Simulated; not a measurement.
Computed with an electronic-structure code, DFT PBE, scalar-relativistic, plane waves, PAW. Settings: cutoff 420 eV, Γ-centred meshes spaced at most about 0.3 Å⁻¹, and about 0.25 Å⁻¹ or finer for metals (2π included), Gaussian smearing. No spin polarisation.

Each guess is relaxed in cell and atoms at zero pressure, on a coarse mesh first where it starts far from rest and then on a converged one. The steps can't lower the symmetry of the start, but it can rise. Energies are static (0 K, no zero-point motion).

Two unrelaxed guesses for Ga2SeS3:

A.

```
Ga Se S
1.0
     3.02608    1.74711    4.42211
    -3.02608    1.74711    4.42211
     0.00000   -3.49422    4.42211
Ga Se S
2 1 3
Direct
  0.62859 0.62859 0.62859
  0.37141 0.37141 0.37141
  0.00000 0.00000 0.00000
  0.00000 0.50000 0.00000
  0.50000 0.00000 0.00000
  0.00000 0.00000 0.50000
```

B.

```
Ga Se S
1.0
     4.19632    0.00000    0.00000
     0.00000    4.19632    0.00000
     0.00000    0.00000    8.94734
Ga Se S
2 1 3
Direct
  0.50000 0.50000 0.74937
  0.50000 0.50000 0.25063
  0.50000 0.50000 0.00000
  0.50000 0.00000 0.50000
  0.00000 0.50000 0.50000
  0.00000 0.00000 0.50000
```

Problem. Which guess leads to the lower structure, and by how much?

Solution. A ends lower, by 50 meV/atom. A: R-3m at 23.4 Å³/atom → R-3m at 21.3 Å³/atom; B: P4/mmm at 26.3 Å³/atom → P4/mmm at 28.3 Å³/atom. The shortest distance is 2.52 Å (Se–S) in the end of A and 2.36 Å (Ga–Se) in the end of B. The end of B holds S–S nets (shortest 2.36 Å); in the end of A the shortest S–S distance is 3.48 Å. End of A. Conventional cell: a = 6.964 Å, c = 9.115 Å. Around Ga lie 3 S at 2.61 Å, 1 Ga at 2.76 Å and 1 Se at 3.18 Å; Se has 6 S at 2.52 Å and 2 Ga at 3.18 Å; around S lie 2 Se at 2.52 Å and 2 Ga at 2.61 Å. End of B. Conventional cell: a = 4.726 Å, c = 7.610 Å. Ga has 1 Se at 2.36 Å, 4 S at 2.77 Å and 1 Ga at 2.90 Å; Se has 2 Ga at 2.36 Å; around S on a site of symmetry mmm lie 2 S at 2.36 Å and 4 Ga at 2.77 Å; 1 more site not described.

Ends held by symmetry can be saddle points. Neither end is the lowest form computed: that has space group P1 (No. 1) and lies 0.43 eV/atom below the better end. Even the lowest of the cells shown lies +0.04 eV/atom against the elements. Some structure types and database cells were kept out of the candidates from the start, so a known form may be missing.
